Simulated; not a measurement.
# SiO₂: does the network obey its valences?

A cell of 18 atoms, a random packing after short dynamics, relaxed. Level of theory: DFT PBE, scalar-relativistic, plane waves, PAW.

Plane waves to 420 eV, a k mesh through Γ of 3×3×3 on the computed 18-atom cell and Gaussian smearing (0.02 eV); no spin polarisation.

```
Si O
1.0
     6.04607   -0.06544    0.57519
    -0.07568    6.60338    0.00087
     0.55085    0.03363    7.10261
Si O
6 12
Direct
  0.35309 0.58999 0.00969
  0.06160 0.25259 0.84545
  0.26883 0.91432 0.32116
  0.64744 0.25176 0.16107
  0.85815 0.17530 0.49877
  0.42951 0.92272 0.70168
  0.23159 0.72299 0.18754
  0.74729 0.31731 0.35286
  0.33655 0.82924 0.51812
  0.46349 0.06822 0.21250
  0.84633 0.17102 0.99745
  0.16373 0.45491 0.92934
  0.03313 0.02947 0.36817
  0.66505 0.04140 0.63167
  0.53777 0.44832 0.08065
  0.24686 0.07590 0.81582
  0.47710 0.73965 0.84055
  0.98667 0.30952 0.64119
```

Pairs within 1.2 times the summed covalent radii count as bonded, except two cations (other than C and H) that share an anion, which edge-sharing polyhedra bring close without a bond.

**Question.** Compare coordinations with the usual valences, and count constraints.

**Answer.**
| element | usual valence | atoms × bonds found |
| --- | --- | --- |
| O | 2 | 12×2 |
| Si | 4 | 6×4 |

18 of 18 atoms have their usual valence (8 − N for groups 14 to 17, three for boron, one for hydrogen), 0 have more bonds and 0 fewer. The mean coordination is 2.67 against 2.67 by the rule. 0 % of the bonds join like atoms. Each atom with r bonds brings r/2 stretching and 2r − 3 bending constraints (no bending for r = 1): 3.67 per atom against 3 degrees of freedom, so by Maxwell counting the network is stressed rigid: without a crystal's symmetry not all bonds and angles can be satisfied, which shows as spread in angles. The angle at bridging O is soft; without those 12 constraints 3.00 remain, close to the isostatic value, which is the usual reason given for silica-like glasses forming so well.

Cost: 6 runs of about 37 core-minutes in all (earlier runs that led there not counted), on Intel Xeon Processor @ 2.50GHz (Skylake/Cascade Lake) (shared hosts).